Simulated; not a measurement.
BAs (zincblende type), DFT, r2SCAN, all-electron LAPW, scalar-relativistic, on 1 thread of Arm Neoverse V2 (shared host).

Command: `dft run input.yaml --threads 1 --pin off --max-ram 2048MiB --backend cpu --events-out ev --progress --plain --runs-dir out`

```yaml
crystal:
  lattice:
    - [0.0, 2.3918569478, 2.3918569478]
    - [2.3918569478, 0.0, 2.3918569478]
    - [2.3918569478, 2.3918569478, 0.0]
  atoms:
    - { symbol: B, position: [0.0, 0.0, 0.0] }
    - { symbol: As, position: [0.25, 0.25, 0.25] }
kpoints:
  mp_grid: { grid: [15, 15, 15] }
  band_path:
    path:
      - [0.0, 0.0, 0.0]
      - [-0.5, -0.5, 0.0]
      - [-0.375, -0.375, 0.25]
      - [-0.375, 0.0, 0.375]
      - [0.0, 0.0, 0.0]
      - [0.0, 0.0, 0.5]
      - [-0.5, -0.25, 0.25]
      - [-0.5, -0.5, 0.0]
    npoints: 14
scf:
  occupations: { method: fermi_dirac, width: 0.1 }
hamiltonian:
  xc: r2scan
  pseudopotentials: { kind: all_electron, lapw: { basis_error: 0.001 } }
output:
  forces: true
  stress: true
  eigenvalues: true
  populations: true
  dos: { projected: true, de: 0.2, e_range: [-14, 8] }
```

Q: How large is the problem that the program sets up?

A: 120 irreducible k-points, 331 plane waves at Γ, 18 bands.

Q: About how long does it take?

A: 31 s of wall time for 7 SCF iterations. Times on shared machines scatter by tens of per cent.
